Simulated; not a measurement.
# WS2: the cell at several levels of theory, part 2 of 2

The system is a WS2 bilayer, stacking AA, a generated structure that needn't be the ground state.

Plane waves. Earlier steps stand in the parts before.

### Step 3. r2SCAN+rVV10: cell and atoms

The cell of step 2 is the starting point.

input.yaml reads:

```yaml
crystal:
  lattice:
    - [3.1571571576, 0.0, 0.0]
    - [-1.5785785788, 2.7341783022, 0.0]
    - [0.0, 0.0, 43.9001414432]
  atoms:
    - { symbol: W, position: [0.3333333333, 0.6666666667, 0.2429916222] }
    - { symbol: S, position: [0.6666666667, 0.3333333333, 0.2788628378] }
    - { symbol: S, position: [0.6666666667, 0.3333333333, 0.207077418] }
    - { symbol: W, position: [0.3333333333, 0.6666666667, 0.3948195346] }
    - { symbol: S, position: [0.6666666667, 0.3333333333, 0.4307337389] }
    - { symbol: S, position: [0.6666666667, 0.3333333333, 0.3589483191] }
  periodic: [true, true, false]
kpoints:
  mp_grid: { grid: [12, 12, 1] }
hamiltonian:
  xc: r2scan
  dispersion: rvv10
scf:
  occupations: { method: fermi_dirac, width: 0.02 }
relax:
  f_tol: 0.005
  cell: {}
```

Started as:

```console
$ dft run input.yaml --threads 4 --pin off --max-ram 7372MiB --backend cpu --events-out ev --progress --plain --runs-dir out
```

The log of the run, shortened:

```text
Warning: RAYON_NUM_THREADS=4 ignored (pool sized by the plan → 4); use --threads N
[...]
Pseudopotentials: kind: paw
Pseudopotential: W, paw, valence charge 14, recommended cutoff 500 eV (meta_gga), W.paw
Pseudopotential: S, paw, valence charge 6, recommended cutoff 500 eV (meta_gga), S.paw
Functional definition: r2SCAN+rVV10
[...]
Crystal: 6 atoms, lattice volume = 378.956 Å³
Basis set: ecut = 500 eV, 9545 PW (Γ), exchange–correlation on 108×108×1440 points (64 copies of the dense FFT grid, shifted against one another)
Bands: 32, of which v1, the nominal top of the filled ones, is band 26 counted from 1 (25 counted from 0)
Symmetry: 12 space group operations
Space group: P-6m2 (ITA 187), of the structure as read, at distance tolerance 7.2e-5 Å
k-points: 19 of 144 (time reversal used)
[...]
rVV10 density: all electrons in the spheres
[...]
        0.000000       0.000000       0.000000
  P = ½ c Tr σ = 0.0054 N/m
--- Relaxed structure (5 steps of the walk, 4 accepted, 1 SCFs on fresh bases) ---
  F+E_penalty+E_count = -24415.21706069 eV   max|allowed force component| = 2.801e-3 eV/Å   (the final SCF, on the basis selected at the relaxed cell)
  cell:  # Å, volume = 381.7718 Å³
    - [3.16886432465688, -8.962636007234209e-34, -1.2812007908228637e-81]
    - [-1.58443216232844, 2.744317006299077, -9.214664595222623e-82]
    - [-1.7815044714859982e-80, -2.5080645186847208e-80, 43.9001414432]
  atoms:
    - { symbol: W, position: [0.33333333333333337, 0.6666666666666667, 0.2408849781185544] }
    - { symbol: S, position: [0.6666666666666665, 0.33333333333333337, 0.2764854781271804] }
    - { symbol: S, position: [0.6666666666666665, 0.33333333333333337, 0.2052857401991585] }
    - { symbol: W, position: [0.33333333333333337, 0.6666666666666667, 0.39692617874811237] }
    - { symbol: S, position: [0.6666666666666665, 0.33333333333333337, 0.4325254166675082] }
    - { symbol: S, position: [0.6666666666666665, 0.33333333333333337, 0.36132567873948634] }
```

Wall time 5.6 min (4 threads of Intel Xeon at 2.50GHz (Skylake/Cascade Lake), shared host); peak memory 1.7 GiB.

The path of the relaxation:

```csv
step,energy change (meV/atom),largest force (eV/Å),area (Å²/atom)
1,0.0,0.2322,1.439
2*,1.3,0.3170,1.469
3,-2.2,0.0156,1.450
4,-2.2,0.0085,1.449
5,-2.2,0.0028,1.449
6,-2.2,0.0028,1.449
```

A star marks a trial step that the optimiser took back.

The table lists every geometry solved, with passes on a fresh basis, whose energies don't compare exactly with the rows above.

|  | before | after | change |
| --- | --- | --- | --- |
| a (Å) | 3.157 | 3.169 | +0.37 % |
| area (Å²/atom) | 1.439 | 1.449 | +0.74 % |
| shortest distance (Å) | 2.409 | 2.406 | -0.11 % |
| thickness (Å) | 9.819 | 9.976 | +0.157 Å |

### Step 4. PBE-D4: cell and atoms

Changes to input.yaml since step 3:

```diff
@@ -16,4 +16,4 @@
 hamiltonian:
-  xc: r2scan
-  dispersion: rvv10
+  xc: pbe
+  dispersion: d4
 scf:
```

Started as:

```console
$ dft run input.yaml --threads 4 --pin off --max-ram 7372MiB --backend cpu --events-out ev --progress --plain --runs-dir out
```

The log of the run, shortened:

```text
Warning: RAYON_NUM_THREADS=4 ignored (pool sized by the plan → 4); use --threads N
[...]
[... 4 set-up lines as earlier in the session ...]
[...]
Crystal: 6 atoms, lattice volume = 378.956 Å³
Basis set: ecut = 420 eV, 7299 PW (Γ), exchange–correlation on 48×48×600 points (8 copies of the dense FFT grid, shifted against one another)
Bands: 32, of which v1, the nominal top of the filled ones, is band 26 counted from 1 (25 counted from 0)
[... 2 set-up lines as earlier in the session ...]
k-points: 19 of 144 (time reversal used)
[...]
       -0.000000      -0.000000       0.000000
  P = ½ c Tr σ = 0.0328 N/m
--- Relaxed structure (3 steps of the walk, 2 accepted, 1 SCFs on fresh bases) ---
  F+E_penalty+E_count = -24385.07610080 eV   max|allowed force component| = 3.389e-3 eV/Å   (the final SCF, on the basis selected at the relaxed cell)
  cell:  # Å, volume = 378.6940 Å³
    - [3.1560649898985793, -3.5850544028936835e-33, 2.2469025556323628e-83]
    - [-1.5780324949492897, 2.733232457246847, 1.1845534512028462e-83]
    - [3.124308834746731e-82, 3.705747133374058e-82, 43.9001414432]
  atoms:
    - { symbol: W, position: [0.33333333333333326, 0.6666666666666665, 0.2426338484507641] }
    - { symbol: S, position: [0.6666666666666665, 0.33333333333333326, 0.2785148505675993] }
    - { symbol: S, position: [0.6666666666666665, 0.33333333333333326, 0.20672006056918993] }
    - { symbol: W, position: [0.33333333333333326, 0.6666666666666665, 0.3951773084159025] }
    - { symbol: S, position: [0.6666666666666665, 0.33333333333333326, 0.43109109629747666] }
    - { symbol: S, position: [0.6666666666666665, 0.33333333333333326, 0.35929630629906734] }
```

Run time: 49 s. Hardware: 4 threads of Intel Xeon at 2.50GHz (Skylake/Cascade Lake), shared host; peak memory 0.75 GiB.

Step by step:

```csv
step,energy change (meV/atom),largest force (eV/Å),area (Å²/atom)
1,0.0,0.0133,1.439
2*,0.0,0.0258,1.438
3,0.0,0.0034,1.438
4,0.0,0.0034,1.438
```

A star marks a trial step that the optimiser took back.

The table lists every geometry solved, with passes on a fresh basis, whose energies don't compare exactly with the rows above.

```
                       before  after    change
                a (Å)   3.157  3.156   -0.03 %
       area (Å²/atom)   1.439  1.438   -0.07 %
shortest distance (Å)   2.409  2.409   -0.01 %
        thickness (Å)   9.819  9.850  +0.031 Å
```

### Step 5. The cells side by side

What follows sums up all 2 parts.

| level | a (Å) | area (Å²/atom) | SCF geometries |
| --- | --- | --- | --- |
| PBE-D3(BJ) | 3.157 | 1.439 | 9 |
| r2SCAN+rVV10 | 3.169 | 1.449 | 6 |
| PBE-D4 | 3.156 | 1.438 | 4 |

What this shows: The first relaxation changed the area by -23.1 % from the start. The area runs from PBE-D4 (least) to r2SCAN+rVV10 (most), a spread of 0.8 %, or 0.4 % in length if all axes shared it alike.
